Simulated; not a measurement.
Relaxed sheet of Ta₂CF₂ (a trial structure of the M2XT2 fcc type), cell area A = 8.769 Å²:

```xyz
5
Lattice="3.1821 0.0000 0.0000 -1.5910 2.7558 0.0000 0.0000 0.0000 34.0000" Properties=species:S:1:pos:R:3 pbc="T T F"
Ta    0.0000    1.8372   18.0943
Ta    1.5910    0.9186   15.9057
C     0.0000    0.0000   17.0000
F     1.5910    0.9186   19.5023
F     0.0000    1.8372   14.4977
```

Method: DFT PBE+D3(BJ), scalar-relativistic, plane waves, PAW. Cutoff 420 eV; k points 12×12×1 on the computed 5-atom cell (Γ-centred); Gaussian smearing, width 0.10 eV; no spin polarisation. The sheet is isolated along c (Coulomb cut-off).

Under strain along x with y held, atoms relaxed, stress positive in compression; ΔE is the free energy at this smearing, of which the stress is the derivative:

```
strain (%)  σxx (N/m)  σyy (N/m)  ΔE (meV/cell) thickness (Å)
        -2      4.096      0.983          21.66          5.057
        +2     -3.183     -0.916          18.24          4.950
```

Q: Which in-plane elastic constants follow from the stresses?

A: Central differences over Δε = 0.04 give C11 = 182.0 N/m from the stress along the strain and C12 = 47.5 N/m from the stress across it. The sheet is hexagonal, so C22 = C11: Poisson's ratio is C12/C11 = 0.26, Young's modulus (C11² − C12²)/C11 = 170 N/m and the shear modulus (C11 − C12)/2 = 67.2 N/m.

Q: Do the energies agree?

A: The second difference [ΔE(−ε) + ΔE(+ε)]/(A·ε²) = (21.66 + 18.24) meV/(8.769 Å² × 0.0004) × 16.02 N/m per eV/Å² = 182.2 N/m should equal C11 = 182.0 N/m; they differ by 0.1 %, so the two routes agree. The stress in compression and in tension differ in size because of the third-order constants.

Q: The unstrained thickness between the outer atoms is 5.005 Å. How does it respond?

A: d ln t/dε = (4.950 − 5.057)/(5.005 × 0.04) = -0.53: the sheet thins as it is stretched, as its bonds turn towards the plane.

Wall-clock times with 5 atoms in the input, where recorded: PBE+D3(BJ) cell relaxation, 75 s; PBE+D3(BJ) relaxation (3 runs), 86 s to 2.4 min each. They ran on one thread (processor not recorded). This isn't a like-for-like benchmark. The program was a development build.
